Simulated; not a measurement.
All numbers below come from DFT PBE, scalar-relativistic, plane waves, PAW. Cutoff 420 eV, Γ-centred meshes of about 0.25 Å⁻¹ or finer for metals and 0.3 Å⁻¹ for insulators (2π included), Gaussian smearing. No spin polarisation.

Relaxed structures of Si₄IrPt₂, with energies over the first row. Coordination counts Si atoms around Ir and Pt (those within 1.25 times the shortest such distance or 1.15 times the sum of covalent radii, 1.27 where that leaves under three).

| # | form | sites | V (Å³/atom) | coordination | ΔE (meV/atom) |
| --- | --- | --- | --- | --- | --- |
| 1 | P-6m2 | Si 2h, 2h; Ir 1e; Pt 2i | 16.9 | Ir 6, Pt 6 | 0 |
| 2 | P4mm | Si 1a, 2c, 1b; Ir 1a; Pt 2c | 15.7 | Ir 6, Pt 6 | 133 |

A further structure, relaxed alike:

```cif
data_structure
_symmetry_space_group_name_H-M 'C2/m'
_symmetry_Int_Tables_number 12
_cell_length_a 11.9190
_cell_length_b 3.6486
_cell_length_c 5.1616
_cell_angle_alpha 90.000
_cell_angle_beta 94.590
_cell_angle_gamma 90.000
_cell_volume 223.74
loop_
_atom_site_label
_atom_site_type_symbol
_atom_site_symmetry_multiplicity
_atom_site_Wyckoff_symbol
_atom_site_fract_x
_atom_site_fract_y
_atom_site_fract_z
_atom_site_occupancy
Si1 Si 4 i 0.18033 0.00000 0.81864 1
Si2 Si 4 i 0.45502 0.00000 0.69538 1
Ir1 Ir 2 a 0.00000 0.00000 0.00000 1
Pt1 Pt 4 i 0.19688 0.00000 0.32155 1
```

Question: Place it among the others.

Answer: It is the lowest, 58 meV/atom below row 1, with space group C2/m (No. 12) and 16.0 Å³/atom. Counting Si atoms around Ir and Pt, this cell and row 1 both have Ir 6, Pt 6. This cell and row 1 both hold Si–Si pairs. Si on its first site has 1 Ir at 2.41 Å and 4 Pt at 2.48–2.59 Å; around Si on its second site lie 1 Si at 2.36 Å, 2 Ir at 2.44 Å and 2 Pt at 2.57 Å; Ir is surrounded by 6 Si at 2.41–2.44 Å and 2 Pt at 2.76 Å; Pt has 6 Si at 2.48–2.59 Å, 1 Ir at 2.76 Å and 2 Pt at 2.82 Å.

Spin–orbit coupling, which can matter for Ir and Pt, is left out. Trial moments fell under 0.15 μB along the way in C2/m, P-6m2 and P4mm; another start might hold them. With atoms moved at random, the further cell ended within 5 meV/atom of its own energy, in a cell of lower symmetry. With atoms moved at random, row 1 came back. Row 2 had no clear such test and can be a saddle point. Some candidate types were left out of the draw beforehand, so a known form may be missing.

Wall-clock times, where recorded: PBE single point (3 runs, 7 atoms), 14 to 29 s each on one thread; PBE cell relaxation (3 runs, 7 atoms), 86 s to 3.2 min each on one thread; PBE phonon run, 22 min on 3 threads. They ran on Intel Xeon Platinum 8488C (Sapphire Rapids). Launch command of the longest: `dft run input.yaml --threads 3 --pin off --max-ram 7680MiB --backend cpu --events-out ev --progress --plain --runs-dir out`. This isn't a like-for-like benchmark. The hosts were shared, and the program was a development build.
